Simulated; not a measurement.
The calculation used DFT PBE, scalar-relativistic, plane waves, PAW. Settings: cutoff 420 eV, Γ-centred meshes spaced at most about 0.3 Å⁻¹, and about 0.25 Å⁻¹ or finer for metals (2π included), Gaussian smearing. No spin polarisation.

Each guess is relaxed in cell and atoms at zero pressure, on a coarse mesh first where it starts far from rest and then on a converged one. The steps can't lower the symmetry of the start, but it can rise. Energies are static (0 K, no zero-point motion).

Two unrelaxed guesses for Ge2F:

Guess 1.

```cif
data_structure
_symmetry_space_group_name_H-M 'P4_2/mnm'
_symmetry_Int_Tables_number 136
_cell_length_a 5.3139
_cell_length_b 5.3139
_cell_length_c 3.5791
_cell_angle_alpha 90.000
_cell_angle_beta 90.000
_cell_angle_gamma 90.000
_cell_volume 101.06
loop_
_atom_site_label
_atom_site_type_symbol
_atom_site_symmetry_multiplicity
_atom_site_Wyckoff_symbol
_atom_site_fract_x
_atom_site_fract_y
_atom_site_fract_z
_atom_site_occupancy
Ge1 Ge 4 f 0.30500 0.30500 0.00000 1
F1 F 2 a 0.00000 0.00000 0.00000 1
```

Guess 2.

```cif
data_structure
_symmetry_space_group_name_H-M 'C2/m'
_symmetry_Int_Tables_number 12
_cell_length_a 5.9319
_cell_length_b 3.6363
_cell_length_c 4.1826
_cell_angle_alpha 90.000
_cell_angle_beta 90.040
_cell_angle_gamma 90.000
_cell_volume 90.22
loop_
_atom_site_label
_atom_site_type_symbol
_atom_site_symmetry_multiplicity
_atom_site_Wyckoff_symbol
_atom_site_fract_x
_atom_site_fract_y
_atom_site_fract_z
_atom_site_occupancy
Ge1 Ge 4 i 0.68840 0.00000 0.71220 1
F1 F 2 a 0.00000 0.00000 0.00000 1
```

Problem. Where do they end, and which end is lower?

Solution. Guess 2 ends lower, by 0.46 eV/atom. Guess 1: P4_2/mnm at 16.8 Å³/atom → P4_2/mnm at 19.6 Å³/atom; Guess 2: C2/m at 15.0 Å³/atom → Immm at 17.3 Å³/atom. Counting F atoms around Ge (those within 1.25 times the shortest such distance or 1.15 times the sum of covalent radii), the end of guess 1 and the end of guess 2 both have Ge 1. End of guess 1. Conventional cell: a = 4.795 Å, c = 5.119 Å. Ge is surrounded by 1 F at 2.02 Å; F has 2 Ge at 2.02 Å. End of guess 2. Conventional cell: a = 2.917 Å, b = 4.884 Å, c = 7.286 Å. Ge is surrounded by 1 F at 2.07 Å; F is surrounded by 2 Ge at 2.07 Å.

Ends held by symmetry can be saddle points. Weakly bound directions are ill-defined at this level, which has no dispersion term (P4_2/mnm), and this can change margins and order among such cells. In Immm an odd number of electrons in the primitive cell allows no gap without spin; a larger cell or a magnetic state could open one.
